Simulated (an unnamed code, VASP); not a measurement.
# LiBr in VASP and in the unnamed code

Contents of INCAR:

```
PREC = Accurate ; ENCUT = 600
EDIFF = 1E-6 ; ISMEAR = 0
SIGMA = 0.02 ; LREAL = F
LASPH = T ; NELM = 100
ALGO = Normal ; ISIF = 3
LWAVE = F ; LCHARG = F
GGA = PE ; IBRION = 2
NSW = 100 ; EDIFFG = -0.01
```

Contents of KPOINTS:

```
regular mesh
0
Gamma
  6 6 4
```

The input POSCAR:

```
LiBr
1.0
    3.7396075100      0.0000000000      0.0000000000
   -1.8698037500      3.2385951000      0.0000000000
    0.0000000000      0.0000000000      6.1613385400
Li Br
2 2
Direct
    0.0000000000      0.0000000000      0.0000000000
    0.0000000000      0.0000000000      0.5000000000
    0.3333333300      0.6666666700      0.7500000000
    0.6666666700      0.3333333300      0.2500000000
```

Input for the unnamed code:

```yaml
crystal:
  lattice:
    - [3.73960751, 0.0, 0.0]
    - [-1.86980375, 3.2385951, 0.0]
    - [0.0, 0.0, 6.16133854]
  atoms:
    - { symbol: Li, position: [0.0, 0.0, 0.0] }
    - { symbol: Li, position: [0.0, 0.0, 0.5] }
    - { symbol: Br, position: [0.33333333, 0.66666667, 0.75] }
    - { symbol: Br, position: [0.66666667, 0.33333333, 0.25] }
basis:
  ecutwfc: 420
kpoints:
  mp_grid: { grid: [6, 6, 4] }
hamiltonian:
  xc: pbe
scf:
  occupations: { method: gaussian, width: 0.02 }
output:
  forces: true
  stress: true
  eigenvalues: true
relax:
  adjacent_minimum: "off"
  f_tol: 0.01
  max_steps: 80
  cell: { stress_tol: 0.05 }
```

Alike in both runs: task relaxation of cell and atoms; functional PBE; k mesh 6 × 6 × 4; occupations gaussian, width 0.02 eV; no spin polarisation.

|  | VASP | unnamed code |
| --- | --- | --- |
| version | VASP 6.6.1 | unnamed code |
| potentials or method | VASP PAW PBE potentials, release 64 (Li_sv, Br) | scalar-relativistic, plane waves, PAW |
| plane-wave cutoff (eV) | 600 | 420 |
| valence electrons in the cell | 20 | 20 |

```csv
,VASP,unnamed code,unnamed code less VASP
"gap on the k mesh at the Fermi level, each at its own relaxed structure (eV)",4.92,4.89,-0.028
relaxed volume (Å³/atom),20.79,20.86,+0.076
relaxed cell length with the largest relative difference (Å),6.449,6.460,+0.0110
energy change over the relaxation (meV/atom),-23,-23,-0.8
```

Caveats: the cutoff is under 1.25 times the usual one of these potentials, so pressure, stress and relaxed cells hold a basis-set (Pulay) error (VASP).

Cost of the runs:

|  | VASP | unnamed code |
| --- | --- | --- |
| wall time | not given | 3.1 s |
| run on | 1 core | 1 thread |
| processor | Intel Xeon Platinum 8488C (Sapphire Rapids) | Intel Xeon 6975P-C (Granite Rapids) |
| launch command | `mpirun -np 1 vasp_std > vasp.out` | `dft run input.yaml --threads 1 --pin off --max-ram 2048MiB --backend cpu --events-out ev --progress --plain --runs-dir out` |

Each time is that of a single run on a host shared with other jobs, which can slow it. The unnamed code's time covers its whole relaxation, of 4 steps. The unnamed code was a development build. These times show the scale of the cost.
